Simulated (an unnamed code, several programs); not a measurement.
Cd3HgS4 as one 8-atom ordering (I-42m) on the zincblende lattice, relaxed with r2SCAN in the unnamed code (plane waves, PAW): it is tetragonal, I-42m (No. 121); conventional cell a = 5.891 Å, c = 11.783 Å, 25.55 Å³ an atom. Cd is surrounded by 4 S at 2.54 Å; S is surrounded by 3 Cd at 2.54 Å and 1 Hg at 2.57 Å; Hg is surrounded by 4 S at 2.57 Å. The cell was then scaled with its shape and fractional coordinates held, which makes it stiffer than a relaxed compression. No spin polarisation and no zero-point or thermal motion; the cell was built from a prototype and may be hypothetical.

| V (Å³/atom) | E (meV/atom) |
| --- | --- |
| 24.019 | 19.06 |
| 25.552 | 0.00 |
| 26.318 | 4.18 |
| 27.085 | 15.65 |

(1) Pass a cubic E = c₀ + c₁u + c₂u² + c₃u³, with u = V − 25.743 Å³, through these points.

(2) Where is the minimum, and what bulk modulus follows?

(3) Predict the energy and the pressure at the withheld volume, 24.785 Å³.

Results:

(1) c₀ = 0.29, c₁ = +2.868, c₂ = 7.088, c₃ = -0.5174 (meV and Å³).

(2) dE/du = 0 at u = -0.198, so V₀ = 25.54 Å³. B = V₀ d²E/dV² = 25.54 × (2c₂ + 6c₃u) = 25.54 × 14.791 = 378 meV/Å³, and 1 meV/Å³ is 0.16022 GPa: 61 GPa. A third-order Birch-Murnaghan fit to all five points gives 25.54 Å³ and 60 GPa.

(3) With u = -0.958: E ≈ 4.50 meV and P = −dE/dV ≈ +1.94 GPa. The run gives 4.44 meV and, from its stress, +1.93 GPa.

Run times: 5 of the runs behind this (r2SCAN single point; inputs of 8 atoms) took 31 to 38 s of wall time each (median 37 s), on 2 threads of Arm Neoverse V1. Launch command: `dft run input.yaml --threads 2 --pin off --max-ram 3686MiB --backend cpu --events-out ev --progress --plain --runs-dir out`. The hosts were shared, so the times are rough. The unnamed code was a development build.
